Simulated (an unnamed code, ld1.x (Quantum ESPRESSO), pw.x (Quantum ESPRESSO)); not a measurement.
pw.x on fcc Cl: one setting changed

Potential: norm-conserving Troullier–Martins (Kleinman–Bylander form), ld1.x (Quantum ESPRESSO) 7.5, PBEsol; core [Ne], reference 3s2 3p5; waves: 3s (bound): rc 1.30 bohr; 3p (bound): rc 1.55 bohr; 3d channel at 0.4 Ry: rc 1.30 bohr; local part: the d channel; core correction: a·sin(br)/r model core inside 1.20 bohr.

The reference run (k-mesh 13³, cutoffs 100/400 Ry, Fermi–Dirac 0.01 Ry, mixing_beta 0.4, conv_thr 1e-9, no spin) gives -0.36 GPa at 19.300 Å³/atom, where all-electron LAPW gives -0.05 GPa. This run, with its own iteration cap, changes degauss to 1e-05, a wrong or extreme entry chosen on purpose.

```
&control
  calculation='scf', prefix='x', pseudo_dir='./', outdir='./tmp', tstress=.true., disk_io='none'
/
&system
  ibrav=0, nat=1, ntyp=1, ecutwfc=100, ecutrho=400, nbnd=11,
  occupations='smearing', smearing='fd', degauss=1e-05
/
&electrons
  conv_thr=1e-09, mixing_beta=0.4, electron_maxstep=70
/
ATOMIC_SPECIES
Cl 1.0 Cl.UPF
CELL_PARAMETERS angstrom
  0.00000000 2.12900054 2.12900054
  2.12900054 0.00000000 2.12900054
  2.12900054 2.12900054 0.00000000
ATOMIC_POSITIONS crystal
Cl 0.0000 0.0000 0.0000
K_POINTS automatic
13 13 13 0 0 0
```

```bash
pw.x < Cl.scf.in > Cl.scf.out
```

**Question.** How does the run end?

**Answer.** It converges in 5 iterations; the free energy moves by +47.4 meV/atom and the pressure by -0.68 GPa. With next to no smearing the run approaches the zero-width result on this mesh, which converges more slowly with k-points.

```
Message from routine setup:
     using ibrav=0 with symmetry is DISCOURAGED, use correct ibrav instead
     lattice parameter (alat)  =       5.6897  a.u.
     unit-cell volume          =     130.2429 (a.u.)^3
     number of electrons       =         7.00
     number of Kohn-Sham states=           11
     kinetic-energy cutoff     =     100.0000  Ry
     charge density cutoff     =     400.0000  Ry
     scf convergence threshold =      1.0E-09
     Exchange-correlation= PBESOL
     number of k points=    84  Fermi-Dirac smearing, width (Ry)=  0.0000
     iteration #  1     ecut=   100.00 Ry     beta= 0.40
     c_bands:  1 eigenvalues not converged
     c_bands:  1 eigenvalues not converged
     total energy              =     -30.12410980 Ry
     estimated scf accuracy    <       0.00048377 Ry
     iteration #  2     ecut=   100.00 Ry     beta= 0.40
     total energy              =     -30.12412499 Ry
     estimated scf accuracy    <       0.00008226 Ry
     iteration #  3     ecut=   100.00 Ry     beta= 0.40
     total energy              =     -30.12413837 Ry
     estimated scf accuracy    <       0.00000318 Ry
     iteration #  4     ecut=   100.00 Ry     beta= 0.40
     total energy              =     -30.12413878 Ry
     estimated scf accuracy    <       0.00000005 Ry
     iteration #  5     ecut=   100.00 Ry     beta= 0.40
     the Fermi energy is     4.3327 ev
!    total energy              =     -30.12413881 Ry
     estimated scf accuracy    <          3.6E-10 Ry
     smearing contrib. (-TS)   =      -0.00000005 Ry
     The total energy is F=E-TS. E is the sum of the following terms:
     one-electron contribution =       0.67619482 Ry
     hartree contribution      =       3.07918864 Ry
     xc contribution           =      -5.95937390 Ry
     ewald contribution        =     -27.92014832 Ry
     convergence has been achieved in   5 iterations
          total   stress  (Ry/bohr**3)                   (kbar)     P=      -10.44
     Message from routine punch:
     Nothing written, as per user request (disk_io='none')
```

The run took about 19 s on one core of a shared host (Neoverse-V2, 32 threads, 247 GiB, load 18).
